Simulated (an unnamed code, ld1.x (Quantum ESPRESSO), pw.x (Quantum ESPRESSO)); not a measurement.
Equation-of-state test of one RRKJ potential (Mo (Z = 42))

Mo, norm-conserving RRKJ (Kleinman–Bylander form), made with ld1.x (Quantum ESPRESSO) 7.5 (PBEsol, scalar-relativistic). Core [Kr], reference 4d5 5s1 5p0. Waves: 5p (bound, empty): rc 4.20 bohr; 4d (bound): rc 1.80 bohr; 5s (bound): rc 2.25 bohr. Local part: the s channel. Core correction: none.

Atomic tests: cutoffs needed: 35 Ry and 45 Ry (the cutoffs (Ry, on a coarse ladder) from which the occupation-weighted sum of valence levels, in a spherical-Bessel basis at the reference potential, stays within 10 and 1 mRy of its value at 400 Ry); ghost test: no extra level below or beside the all-electron valence levels (p, d, s, f tested) (spherical-Bessel basis up to 400 Ry, 20 bohr box); largest excitation error: -610 meV (all-electron minus pseudo) for 4d2 5s0 5p0, out of 7 test configurations.

Crystal test: fcc Mo in pw.x 7.5, no spin, 14³ k-points, Fermi–Dirac smearing 0.01 Ry, cutoffs 55/220 Ry. The reference is all-electron LAPW (unnamed code) with the same functional, mesh and smearing; V0 and B0 come from Birch–Murnaghan fits to the pressures at five volumes. Errors are pseudo minus all-electron; Δ is the rms difference of the E(V) curves that follow from these fits, minima aligned, over ±6 % about the mean V0. Mesh and smearing are coarse, so the numbers serve the comparison and aren't converged zero-temperature values; the lattice is a test structure that the element need not adopt.

```csv
V (Å³/atom),P all-electron (GPa),P pseudo (GPa)
14.770,14.63,27.55
15.158,6.95,18.92
15.547,0.18,11.29
15.936,-5.80,4.53
16.324,-11.08,-1.44
```

All-electron: a0 = 3.963 Å (V0 = 15.56 Å³/atom), B0 = 253.7 GPa.

Pseudopotential: mean pressure error (GPa): +11.19; a0 (Å): 4.019; a0 error (%): +1.41; B0 error (%): -4.5; Δ (meV/atom): 36.2. The largest radius (4.20 bohr) exceeds half the bond length (2.65 bohr), so the spheres overlap, which is one possible source of error among others. This is a poor potential for the solid.

Question: At the middle volume, how do free energy and pressure move when the wave cutoff is lowered (ecutrho kept at four times it)?

Answer:

| cutoff (Ry) | shift of F (meV/atom) | shift of P (GPa) |
| --- | --- | --- |
| 25 | +1846.9 | -74.89 |
| 33 | +175.6 | -13.10 |
| 44 | +2.7 | -0.26 |

The run at the middle volume (104 k-points, 9 iterations) took about 7.1 s on one core of a shared host (Neoverse-V2, 96 threads, 742 GiB, load 70).
